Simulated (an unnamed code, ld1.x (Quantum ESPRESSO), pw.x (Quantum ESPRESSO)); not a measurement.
Equation-of-state test of one PAW potential (manganese (Mn))

```
Element                 : Mn (Z = 25)
Generator               : ld1.x (Quantum ESPRESSO) 7.5
Type                    : PAW
Functional              : PBEsol
Relativity              : scalar-relativistic
Frozen core             : [Ne]
Valence charge          : 15
Reference configuration : 3s2 3p6 3d5 4s2 4p0
Partial waves           : 3s (bound): rcut 1.55, rcutus 1.75 bohr; 4s (bound): rcut 1.55, rcutus 1.75 bohr; 3p (bound): rcut 1.25, rcutus 1.45 bohr; 4p (bound, empty): rcut 1.25, rcutus 1.45 bohr; 3d (bound): rcut 1.40, rcutus 1.75 bohr; 3d channel at 0.05 Ry: rcut 1.40, rcutus 1.75 bohr
Local potential         : all-electron potential smoothed inside 1.45 bohr (lloc = -2)
Core correction         : Bessel-smoothed model core inside 0.90 bohr
Augmentation charge     : BESSEL, radius 1.25 bohr
```

Crystal test: fcc Mn in pw.x 7.5, no spin, 16³ k-points, Fermi–Dirac smearing 0.01 Ry, cutoffs 85/680 Ry. The reference is all-electron LAPW (unnamed code) with the same functional, mesh and smearing; V0 and B0 come from Birch–Murnaghan fits to the pressures at five volumes. Errors are pseudo minus all-electron; Δ is the rms difference of the E(V) curves that follow from these fits, minima aligned, over ±6 % about the mean V0. Mesh and smearing are coarse, so the numbers serve the comparison and aren't converged zero-temperature values; the lattice is a test structure that the element need not adopt. Spin polarisation and strong correlation are left out, which matters for this element.

```
V (Å³/atom)  P all-electron (GPa)  P pseudo (GPa)
      9.854                 17.95           14.03
     10.114                  8.55            4.79
     10.373                  0.34           -3.25
     10.632                 -6.84          -10.26
     10.892                -13.11          -16.35
```

All-electron: a0 = 3.463 Å (V0 = 10.38 Å³/atom), B0 = 305.3 GPa.

Pseudopotential: mean pressure error (GPa): -3.58; a0 (Å): 3.450; a0 error (%): -0.39; B0 error (%): +3.1; Δ (meV/atom): 8.1. Atomic configuration tests: test run stopped at test 4 of 7 (negative rho), 1 before it not solved.

Question: At the middle volume, how do free energy and pressure move when the wave cutoff is lowered (ecutrho held at 680 Ry)?

Answer:

| cutoff (Ry) | shift of F (meV/atom) | shift of P (GPa) |
| --- | --- | --- |
| 38 | +741.2 | -11.93 |
| 51 | +152.8 | -9.77 |
| 68 | +9.6 | +0.21 |

Input at the middle volume:

```
&control
  calculation='scf', prefix='x', pseudo_dir='./', outdir='./tmp', tstress=.true., disk_io='none'
/
&system
  ibrav=0, nat=1, ntyp=1, ecutwfc=85, ecutrho=680, nbnd=15,
  occupations='smearing', smearing='fd', degauss=0.01
/
&electrons
  conv_thr=1e-09, mixing_beta=0.4, electron_maxstep=70
/
ATOMIC_SPECIES
Mn 1.0 Mn.UPF
CELL_PARAMETERS angstrom
  0.00000000 1.73097765 1.73097765
  1.73097765 0.00000000 1.73097765
  1.73097765 1.73097765 0.00000000
ATOMIC_POSITIONS crystal
Mn 0.0000 0.0000 0.0000
K_POINTS automatic
16 16 16 0 0 0
```

```bash
pw.x < Mn.scf.in > Mn.scf.out
```

Lines of the output:

```
Message from routine setup:
     using ibrav=0 with symmetry is DISCOURAGED, use correct ibrav instead
     lattice parameter (alat)  =       4.6260  a.u.
     unit-cell volume          =      70.0005 (a.u.)^3
     number of electrons       =        15.00
     number of Kohn-Sham states=           15
     kinetic-energy cutoff     =      85.0000  Ry
     charge density cutoff     =     680.0000  Ry
     scf convergence threshold =      1.0E-09
     Exchange-correlation= SLA  PW   PSX  PSC
     number of k points=   145  Fermi-Dirac smearing, width (Ry)=  0.0100
     iteration #  1     ecut=    85.00 Ry     beta= 0.40
     total energy              =    -284.27083744 Ry
     estimated scf accuracy    <       0.11733805 Ry
     iteration #  2     ecut=    85.00 Ry     beta= 0.40
     total energy              =    -284.29868028 Ry
     estimated scf accuracy    <       0.01200960 Ry
     iteration #  3     ecut=    85.00 Ry     beta= 0.40
     total energy              =    -284.30133824 Ry
     estimated scf accuracy    <       0.00072119 Ry
     iteration #  4     ecut=    85.00 Ry     beta= 0.40
     total energy              =    -284.30146493 Ry
     estimated scf accuracy    <       0.00000837 Ry
     iteration #  5     ecut=    85.00 Ry     beta= 0.40
     total energy              =    -284.30147401 Ry
     estimated scf accuracy    <       0.00000221 Ry
     iteration #  6     ecut=    85.00 Ry     beta= 0.40
     total energy              =    -284.30147413 Ry
     estimated scf accuracy    <       0.00000038 Ry
     iteration #  7     ecut=    85.00 Ry     beta= 0.40
     total energy              =    -284.30147422 Ry
     estimated scf accuracy    <       0.00000002 Ry
     iteration #  8     ecut=    85.00 Ry     beta= 0.40
     total energy              =    -284.30147423 Ry
     estimated scf accuracy    <          1.6E-09 Ry
     iteration #  9     ecut=    85.00 Ry     beta= 0.40
     the Fermi energy is    20.5426 ev
!    total energy              =    -284.30147423 Ry
     estimated scf accuracy    <          6.2E-11 Ry
     smearing contrib. (-TS)   =      -0.00645215 Ry
     The total energy is F=E-TS. E is the sum of the following terms:
     one-electron contribution =     -71.31860767 Ry
     hartree contribution      =      50.23061586 Ry
     xc contribution           =     -23.84953238 Ry
     ewald contribution        =    -157.68430576 Ry
     one-center paw contrib.   =     -81.67319213 Ry
     convergence has been achieved in   9 iterations
          total   stress  (Ry/bohr**3)                   (kbar)     P=      -32.55
     Message from routine punch:
     Nothing written, as per user request (disk_io='none')
```

The run at the middle volume (145 k-points, 9 iterations) took about 38 s on one core of a shared host (Neoverse-V1, 32 threads, 247 GiB, load 17).
